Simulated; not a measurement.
CdBr2, CdCl2 type, relaxed with r2SCAN+rVV10. The symmetry is R-3m (No. 166, trigonal); conventional cell a = 3.982 Å, c = 18.851 Å, 28.76 Å³ an atom. Cd is surrounded by 6 Br at 2.78 Å; Br is surrounded by 3 Cd at 2.78 Å.

```cif
data_structure
_symmetry_space_group_name_H-M 'P 1'
_symmetry_Int_Tables_number 1
_cell_length_a 6.6910
_cell_length_b 6.6910
_cell_length_c 6.6910
_cell_angle_alpha 34.619
_cell_angle_beta 34.619
_cell_angle_gamma 34.619
_cell_volume 86.27
loop_
_atom_site_label
_atom_site_type_symbol
_atom_site_fract_x
_atom_site_fract_y
_atom_site_fract_z
_atom_site_occupancy
Cd1 Cd 0.00000 0.00000 0.00000 1
Br1 Br 0.25027 0.25027 0.25027 1
Br2 Br 0.74973 0.74973 0.74973 1
```

5 runs of a PAW code on this cell differ in the functional (and in the settings that go with it). Levels are in eV from each run's valence top; v1 is the last filled band, c1 the first empty one.

Run A, mean stress +1.1 GPa (compression positive):

| point | v2 | v1 | c1 | c2 |
| --- | --- | --- | --- | --- |
| Γ | -0.19 | -0.19 | 4.63 | 7.12 |
| T | -0.05 | -0.05 | 5.98 | 7.16 |
| H₂ | -0.63 | -0.50 | 6.28 | 8.79 |
| L | -0.90 | -0.42 | 6.00 | 8.29 |

Run B, mean stress -2.3 GPa (compression positive):

| point | v2 | v1 | c1 | c2 |
| --- | --- | --- | --- | --- |
| Γ | -0.18 | -0.18 | 2.49 | 5.05 |
| T | -0.05 | -0.05 | 3.85 | 5.05 |
| H₂ | -0.60 | -0.47 | 4.10 | 6.68 |
| L | -0.85 | -0.40 | 3.85 | 6.18 |

Run C, mean stress +2.2 GPa (compression positive):

| point | v2 | v1 | c1 | c2 |
| --- | --- | --- | --- | --- |
| Γ | -0.18 | -0.18 | 2.81 | 5.33 |
| T | -0.05 | -0.05 | 4.08 | 5.36 |
| H₂ | -0.58 | -0.46 | 4.31 | 6.93 |
| L | -0.81 | -0.39 | 4.07 | 6.44 |

Run D, mean stress +0.9 GPa (compression positive):

| point | v2 | v1 | c1 | c2 |
| --- | --- | --- | --- | --- |
| Γ | -0.19 | -0.19 | 3.44 | 5.96 |
| T | -0.06 | -0.06 | 4.67 | 6.03 |
| H₂ | -0.58 | -0.46 | 4.87 | 7.56 |
| L | -0.82 | -0.40 | 4.62 | 7.06 |

Run E, mean stress +1.1 GPa (compression positive):

| point | v2 | v1 | c1 | c2 |
| --- | --- | --- | --- | --- |
| Γ | -0.19 | -0.19 | 4.01 | 6.48 |
| T | -0.05 | -0.05 | 5.33 | 6.53 |
| H₂ | -0.62 | -0.49 | 5.61 | 8.13 |
| L | -0.88 | -0.41 | 5.34 | 7.64 |

Question: Match the runs to LDA, PBE, r2SCAN, HSE06, DDH-PBE0.

Answer: A is DDH-PBE0, B is LDA, C is PBE, D is r2SCAN, E is HSE06. In order of the gap: LDA 2.49, PBE 2.81, r2SCAN 3.44, HSE06 4.01, DDH-PBE0 4.63 eV.

(Simulation; spin polarisation is off.)

The runs are scalar-relativistic, without spin-orbit coupling.

The program warns that its thresholds are loose for a hybrid's stress.

Run times: 8 timed runs behind this (inputs of 3 atoms) took 8.8 s to 13 min of wall time each (median 72 s), on 2 threads of Intel Xeon at 2.5 GHz (Skylake/Cascade Lake). For example: LDA single point, 8.8 s; PBE band structure, 12 s; r2SCAN single point, 21 s; r2SCAN+rVV10 relaxation, 96 s; HSE06 single point, 13 min. Launch command: `dft run input.yaml --threads 2 --pin off --max-ram 2211MiB --backend cpu --events-out ev --progress --plain --runs-dir out`. This isn't a like-for-like benchmark. The hosts were shared, so the times are rough. The program was a development build.
